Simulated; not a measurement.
## Nb, A15: geometry optimisation

Computed with an electronic-structure code, DFT, PBE, plane waves (420 eV) with PAW, scalar-relativistic.

k-point mesh 5×5×5, Fermi-Dirac smearing 0.1 eV, no spin polarisation. Cell and atoms relax.

Starting structure:

```yaml
crystal:
  lattice:
    - [5.2390584319, 0.0, 0.0]
    - [0.0, 5.2390584319, 0.0]
    - [0.0, 0.0, 5.2390584319]
  atoms:
    - { symbol: Nb, position: [0.0, 0.0, 0.0] }
    - { symbol: Nb, position: [0.5, 0.5, 0.5] }
    - { symbol: Nb, position: [0.25, 0.0, 0.5] }
    - { symbol: Nb, position: [0.75, 0.0, 0.5] }
    - { symbol: Nb, position: [0.5, 0.25, 0.0] }
    - { symbol: Nb, position: [0.5, 0.75, 0.0] }
    - { symbol: Nb, position: [0.0, 0.5, 0.25] }
    - { symbol: Nb, position: [0.0, 0.5, 0.75] }
hamiltonian:
  xc: pbe
  pseudopotentials:
    kind: paw
    paw:
      Nb: "pseudopotentials/Nb.paw"
basis:
  ecutwfc: 420
  fft_grid_basis: typed
kpoints:
  mp_grid: { grid: [5, 5, 5], shift: [0, 0, 0] }
magnetization:
  spin_polarized: false
scf:
  occupations: { method: fermi_dirac, width: 0.1 }
relax:
  max_steps: 60
  f_tol: 0.01
  cell: {}
```

Task: What cell does the relaxation end in?

Result: Pm-3n with a = 5.300 Å; 18.61 Å³ per atom against 17.98 at the start (3.5 %).

Task: How much energy does the relaxation gain?

Result: 11.5 meV per atom.

Path of the relaxation (the plane waves are chosen anew near the end, which can shift the energy a little):

```csv
step,E − E(final) (meV/atom),V (Å³/atom),P (GPa),max force (eV/Å)
0,11.50,17.975,6.03,0.000
1,0.33,18.686,-0.73,0.000
2,0.12,18.606,-0.03,0.000
3,0.00,18.606,-0.03,0.000
```

The PBE relaxation behind this (8 atoms in its input) took 25 s (wall time) on 2 threads (processor not recorded). The program was a development build.
